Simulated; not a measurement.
All numbers below come from DFT PBE, scalar-relativistic, plane waves, PAW. All cells share a 420 eV cutoff and Γ-centred k meshes spaced at most about 0.3 Å⁻¹ (2π included). No spin polarisation.

Formation energies are uncorrected and refer to the elements' standard structures at the same level.

These are static total energies at zero pressure. Kohn–Sham gaps at this level usually fall short of measured ones. The reference form of As is held partly by dispersion forces, which this level lacks.

The competitors are the elements and 6 reference phases of this chemical system (from databases or known types: Al3Ga, AlAs, AlGa3, AlGaAs2, Ga3As, GaAs), relaxed at the same level; other known phases may be missing.

Q: Propose a crystal containing Al, Ga and As that lies within 0.1 eV/atom of the hull of database phases or under it, with a gap near 1.0 eV.

A: Al3Ga2As5, space group I-4m2 (No. 119), at -0.432 eV/atom against the elements, with a gap of 1.04 eV on its mesh. Around Al on a site of symmetry -4m2 lie 4 As at 2.48 Å; around Al on a site of symmetry 2mm lie 4 As at 2.48 Å; around Ga lie 4 As at 2.49 Å; As on a site of symmetry 2mm is surrounded by 2 Al at 2.48 Å and 2 Ga at 2.49 Å; 2 more sites not described.

```cif
data_structure
_symmetry_space_group_name_H-M 'I-4m2'
_symmetry_Int_Tables_number 119
_cell_length_a 4.0552
_cell_length_b 4.0552
_cell_length_c 28.6777
_cell_angle_alpha 90.000
_cell_angle_beta 90.000
_cell_angle_gamma 90.000
_cell_volume 471.61
loop_
_atom_site_label
_atom_site_type_symbol
_atom_site_symmetry_multiplicity
_atom_site_Wyckoff_symbol
_atom_site_fract_x
_atom_site_fract_y
_atom_site_fract_z
_atom_site_occupancy
Al1 Al 2 a 0.00000 0.00000 0.00000 1
Al2 Al 4 e 0.50000 0.50000 0.09981 1
Ga1 Ga 4 e 0.00000 0.00000 0.19987 1
As1 As 4 f 0.00000 0.50000 0.14953 1
As2 As 2 d 0.50000 0.00000 0.25000 1
As3 As 4 f 0.50000 0.00000 0.45009 1
```

The lowest competing mixture:

```json
{"phase": "AlAs", "space group": "F-43m (No. 216)", "source": "COD", "share of atoms": "0.6000", "ΔE_f (eV/atom)": "-0.487"}
{"phase": "GaAs", "space group": "F-43m (No. 216)", "source": "COD", "share of atoms": "0.4000", "ΔE_f (eV/atom)": "-0.352"}
```

The candidate lies level with it within the noise. The candidate matches no cell in the subsets of the Crystallography Open Database and the Materials Project at hand. Other answers may fit too; this one was computed.
